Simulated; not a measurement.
An ordered 6-atom cell of Ga₃BiP₂ on the zincblende lattice (P3m1), relaxed with r2SCAN. The symmetry is P3m1 (No. 156, trigonal); a = 4.055 Å, c = 10.047 Å in the conventional setting, 23.84 Å³ an atom. P is surrounded by 4 Ga at 2.34–2.45 Å; P is surrounded by 4 Ga at 2.38–2.44 Å; Bi is surrounded by 4 Ga at 2.63–2.75 Å; Ga is surrounded by 4 P at 2.38–2.45 Å; Ga is surrounded by 3 P at 2.44 Å and 1 Bi at 2.75 Å; Ga is surrounded by 1 P at 2.34 Å and 3 Bi at 2.63 Å.

```
P Bi Ga
1.0
     4.05496    0.00000    0.00000
    -2.02748    3.51170    0.00000
     0.00000    0.00000   10.04653
P Bi Ga
2 1 3
Cartesian
  0.0000 0.0000 0.1363
  0.0000 2.3411 3.2234
  2.0275 1.1706 6.6548
  0.0000 2.3411 0.8424
  2.0275 1.1706 3.9055
  0.0000 0.0000 7.8424
```

The questions ask for values computed with a plane-wave code on this geometry. Note: simulated data, non-magnetic, for a generated structure that need not be the stable one.

(1) Is there a gap with r2SCAN, and of what kind?

(2) Estimate the gap with PBE on 12×12×4.

(3) Estimate the gap with PBE+SOC on 12×12×4.

(4) What do these levels agree on?

Results:

(1) With r2SCAN the bands overlap by 0.14 eV (counted from 1, band 32 peaks at A and band 33 bottoms out at L): no gap.

(2) PBE gives no gap: the lowest nominally empty band dips 0.22 eV below the top of the last filled one (its bottom at L, the top at A–L (0.17 of the way from A)), so the cell is a metal or semimetal at this level.

(3) With PBE+SOC the bands overlap by 0.32 eV (counted from 1, band 64 peaks at A–L (0.17 of the way from A) and band 65 bottoms out at Γ): no gap. Spin-orbit coupling itself accounts for -0.098 eV.

(4) No level opens a gap, but no hybrid is among them, and semilocal functionals can close a real gap.

Only the levels marked +SOC include spin-orbit coupling.

Time and hardware: 5 timed runs behind this (inputs of 6 atoms) needed 11 s to 1.9 min of wall time each (median 28 s), on 2 threads of AMD EPYC 7R13 (Zen 3), plus one NVIDIA H100 GPU for one of the runs. Among them: PBE band structure, 24 s on 2 threads; r2SCAN single point, 28 s on 2 threads; r2SCAN relaxation, 34 s on 2 threads; PBE relaxation, 1.9 min on 2 threads. This isn't a like-for-like benchmark. The hosts were shared, and the program was a development build.
